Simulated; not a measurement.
input.yaml

```yaml
crystal:
  lattice:
    - [0.0, 2.9338096209, 2.9338096209]
    - [2.9338096209, 0.0, 2.9338096209]
    - [2.9338096209, 2.9338096209, 0.0]
  atoms:
    - { symbol: W, position: [0.125, 0.125, 0.125] }
    - { symbol: W, position: [0.875, 0.875, 0.875] }
hamiltonian:
  xc: rpbe
  pseudopotentials:
    kind: paw
    paw:
      W: "pseudopotentials/W.paw"
basis:
  ecutwfc: 420
  fft_grid_basis: typed
kpoints:
  mp_grid: { grid: [15, 15, 15], shift: [0, 0, 0] }
magnetization:
  spin_polarized: false
scf:
  occupations: { method: fermi_dirac, width: 0.1 }
output:
  write_density: true
  write_potential: true
  elf: true
  volumetric_format: npy
```

Output

```
Engine: dft, x86_64-unknown-linux-gnu
Pseudopotentials: kind: paw
Pseudopotential: W, paw, valence charge 14, recommended cutoff 420 eV (normal) 
Functional definition: RPBE
  parameter kappa = 0.804
  parameter beta = 0.06672455060314922
  exchange = rpbe_x(kappa = kappa, mu = beta*pi^2/3)
  correlation = pbe_c(beta = beta)
Crystal: 2 atoms, lattice volume = 50.504 Å³
Basis set: ecut = 420 eV, 965 PW (Γ)
Bands: 18, of which v1, the nominal top of the filled ones, is band 14 counted from 1 (13 counted from 0)
Symmetry: 48 space group operations
Space group: Fd-3m (ITA 227), of the structure as read, at distance tolerance 3.7e-5 Å
k-points: 120 of 3375
Non-local potential: W, projectors of the file, l = 0: 3, l = 1: 2, l = 2: 2, l = 3: 1
PAW form: soft (Blöchl's): semilocal exchange-correlation on the pseudo side does not see the compensation charge
PAW frozen core: W, regenerated for the run's functional, and the local potential with it (the file was generated under x = pbe(κ = 0.804, μ = 0.2195149727645171), c = pbe(β = 0.06672455060314922))
PAW one-centre angular grid: W, 590 points (default); XC on 64 Gauss nodes
Initial density: superposition of atomic densities (neutral atoms: chi_scale 0, normalization atom), corrected by the library's trained network
Initial wavefunctions: pseudopotential atomic-orbital guess
Functional: x = rpbe, c = pbe(β = 0.06672455060314922)
SCF iter   1: F=—  HF=-20789.952920 eV  |F-HF|=—  |Δ(HF+E_count)|=         —  Δρ=4.52e-3  dr2=6.17e-3  ethr=1.77e-3  ⟨swp⟩=5.1  Hψ=10256  notcnv=0
SCF iter   2: F=—  HF=-20789.953191 eV  |F-HF|=—  |Δ(HF+E_count)|=   2.71e-4  Δρ=2.66e-3  dr2=2.53e-3  ethr=2.20e-5  ⟨swp⟩=1.2  Hψ=3242  notcnv=0
SCF iter   3: F=—  HF=-20789.953328 eV  |F-HF|=—  |Δ(HF+E_count)|=   1.37e-4  Δρ=2.87e-4  dr2=4.44e-5  ethr=9.03e-6  ⟨swp⟩=2.0  Hψ=2833  notcnv=0
SCF iter   4: F=—  HF=-20789.953350 eV  |F-HF|=—  |Δ(HF+E_count)|=   2.14e-5  Δρ=7.08e-5  dr2=2.43e-6  ethr=1.59e-7  ⟨swp⟩=2.0  Hψ=2919  notcnv=0
SCF iter   5: F=—  HF=-20789.953351 eV  |F-HF|=—  |Δ(HF+E_count)|=   1.65e-6  Δρ=1.81e-5  dr2=2.10e-7  ethr=8.67e-9  ⟨swp⟩=2.0  Hψ=2906  notcnv=0
SCF iter   6: F=-20789.953352 eV  HF=-20789.953351 eV  |F-HF|=2.92e-8  |Δ(HF+E_count)|=   2.51e-7  Δρ=5.58e-6  dr2=1.61e-8  ethr=3.57e-10  ⟨swp⟩=3.0  Hψ=5572  notcnv=0
SCF 1 converged in 6 iterations: F = -20789.953352 eV  dr2 = 1.61e-8
SCF converged after 6 iterations
Free energy (F): -20789.953352 eV
Harris-Foulkes:  -20789.953351 eV  (|F-HF|=2.92e-8)
Internal energy: -20789.855746 eV  (E = F + TS)
E sigma→0 (E₀):  -20789.904549 eV
Entropy (-TS):   -0.097605 eV (-48.803 meV/atom)
Fermi energy:    12.169317 eV
--- Per-component energies (eV) ---
  E_band       = -419.284717
  E_kinetic    = 891.793942
  E_local      = -2238.509017  (includes V_loc(G=0)·N_el)
  E_nonlocal   = 8.941611
  E_hartree    = 818.153560
  E_xc         = -528.034818
  E_vxc        = -468.765243  (∫ρ·V_xc dr)
  E_paw        = -17151.110696  (= ΣΔE_a)
  E_vpaw       = -249.051060  (= ΣTr[D̂ρ^β])
  E_aug_tail   = -0.000127  (compensation charges beyond the density's cutoff)
  E_ewald      = -2591.055054
  E_core_change = -0.035149  (= ΣΔE_core)
  E_smearing   = -0.097605  (= −TS)
  E_closure    = 0.000000  (closes the sum)
  Σ components = -20789.953352   (vs F -20789.953352, Δ=0.00e0)
--- Band table (eV; the first three rows and the last of 120) ---
  k-point 0: bands = ["-60.9249", "-60.6332", "-25.5324", "-25.5324", "-25.5324", "-24.6700", "-24.6700", "-24.6700", "6.1196", "10.3953", "10.3953", "11.1021", "11.1021", "11.1021", "13.6953", "13.6953", "13.6953", "17.3190"]
  k-point 1: bands = ["-60.9226", "-60.6356", "-25.5369", "-25.5369", "-25.5316", "-24.6713", "-24.6652", "-24.6652", "6.1959", "10.3450", "10.3450", "11.0886", "11.1885", "11.1885", "13.5661", "13.6821", "13.6821", "17.3056"]
  k-point 2: bands = ["-60.9157", "-60.6427", "-25.5493", "-25.5493", "-25.5294", "-24.6749", "-24.6521", "-24.6521", "6.4199", "10.2580", "10.2580", "11.0532", "11.3655", "11.3655", "13.2195", "13.6639", "13.6639", "17.2617"]
  k-point 119: bands = ["-60.7904", "-60.7700", "-25.7288", "-25.7131", "-25.1524", "-25.0624", "-24.4809", "-24.4665", "9.4535", "9.5439", "10.3373", "10.6058", "11.8940", "12.4337", "12.4503", "12.5405", "16.1246", "16.4493"]
```

Timing: the run behind this (2 atoms in its input) took 1.4 s (wall time) on 2 threads of Intel Xeon 6975P-C (Granite Rapids). The host was shared, so the time is rough. The program was a development build.
